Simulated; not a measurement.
# Structures of Ta3Be: which is lowest?

Plane-wave DFT with scalar-relativistic PAW potentials, cutoff 420 eV, Γ-centred meshes chosen by cell and gap, Gaussian smearing with energies taken to zero width. Every cell was relaxed (cell and atoms) in a run of its own, within the symmetry of its start. Functional: PBE.

Relaxed structures (starts from databases or built by putting these elements on another compound's sites):
A. Pm-3n, 8 atoms in the computed cell, a = 5.080 Å; sites (symmetry × multiplicity) Ta -4m.2 × 6, Be m-3. × 2; start: built
B. Pm-3m, 4 atoms in the computed cell, a = 4.029 Å; sites (symmetry × multiplicity) Ta 4/mm.m × 3, Be m-3m × 1; start: built
C. P6_3/mmc, 8 atoms in the computed cell, a = 4.404 Å, c = 7.735 Å; sites (symmetry × multiplicity) Ta -6m2 × 2 + 3m. × 4, Be -6m2 × 2; start: built

Rank them by energy. Could pressure change the order?

| structure | group | E − E(lowest) (meV/atom) | V (Å³/atom) | gap on mesh (eV) |
| --- | --- | --- | --- | --- |
| C | P6_3/mmc | 0.0 | 16.24 | 0.00 |
| B | Pm-3m | 21.0 | 16.35 | 0.00 |
| A | Pm-3n | 24.3 | 16.39 | 0.00 |

C is lowest, 21 meV/atom under B. The lowest is also the densest of these, so pressure wouldn't bring one of the others in at first order. Other structures may lie lower than all of these, and vibrations aren't counted.

Spin-orbit coupling is left out, which matters for the bands of heavy elements.

Run times: 3 timed runs behind this (PBE cell relaxation; inputs of 4 to 8 atoms) took 32 s to 2.2 min of wall time each, on one thread of Arm Neoverse V1. Launch command: `dft run input.yaml --threads 1 --pin off --max-ram 2560MiB --backend cpu --events-out ev --progress --plain --runs-dir out`. The hosts were shared, so the times are rough. The program was a development build.
